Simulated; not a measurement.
The calculation used DFT PBE, scalar-relativistic, plane waves, PAW. All cells share a 420 eV cutoff and Γ-centred k meshes spaced at most about 0.3 Å⁻¹ (about 0.25 or finer for metals, 2π included). No spin polarisation.

Each guess is relaxed in cell and atoms at zero pressure, on a coarse mesh first where it starts far from rest and then on a converged one. The steps can't lower the symmetry of the start, but it can rise. Energies are static (0 K, no zero-point motion).

Two unrelaxed guesses for As2S:

A.

Space group P6_3/mmc (No. 194). a = 4.801 Å, b = 4.801 Å, c = 5.850 Å, α = 90.00°, β = 90.00°, γ = 120.00°
| atom | site | symmetry | x | y | z |
| --- | --- | --- | --- | --- | --- |
| As | 2c | -6m2 | 0.3333 | 0.6667 | 0.2500 |
| As | 2a | -3m. | 0.0000 | 0.0000 | 0.0000 |
| S | 2d | -6m2 | 0.3333 | 0.6667 | 0.7500 |

B.

Space group Fd-3m:1 (No. 227). a = 8.602 Å, b = 8.602 Å, c = 8.602 Å, α = 90.00°, β = 90.00°, γ = 90.00°
```
atom  site  symmetry       x       y       z
  As   16d      .-3m  0.1250  0.6250  0.1250
   S    8a      -43m  0.5000  0.0000  0.5000
```

Question: Which guess leads to the lower structure, and by how much?

Answer: A ends lower, by 189 meV/atom. A: P6_3/mmc at 19.5 Å³/atom → P6_3/mmc at 18.5 Å³/atom; B: Fd-3m at 26.5 Å³/atom → Fd-3m at 19.2 Å³/atom. Counting S atoms around As (those within 1.25 times the shortest such distance or 1.15 times the sum of covalent radii; the shortest distance is added where it is long for a bond; a slash parts the counts of unlike sites), the end of A has As 5 from 2.7 Å/6 from 3.1 Å and the end of B has As 6 from 3.2 Å. End of A. Conventional cell: a = 4.908 Å, c = 5.323 Å. As on a site of symmetry -6m2 is surrounded by 2 S at 2.66 Å, 3 S at 2.83 Å and 6 As at 3.13 Å; around As on a site of symmetry -3m lie 2 As at 2.66 Å, 6 As at 3.13 Å and 6 S at 3.13 Å; around S lie 2 As at 2.66 Å, 3 As at 2.83 Å and 6 As at 3.13 Å. End of B. Conventional cell: a = 7.729 Å. Around As lie 6 As at 2.73 Å and 6 S at 3.20 Å; S is surrounded by 12 As at 3.20 Å and 4 S at 3.35 Å (long contacts).

Ends held by symmetry can be saddle points. Neither end is the lowest form computed: that has space group P2_1 (No. 4) and lies 0.49 eV/atom below the better end. Even the lowest of the cells shown lies +0.57 eV/atom against the elements. Some candidate types were left out of the draw beforehand, so a known form may be missing.
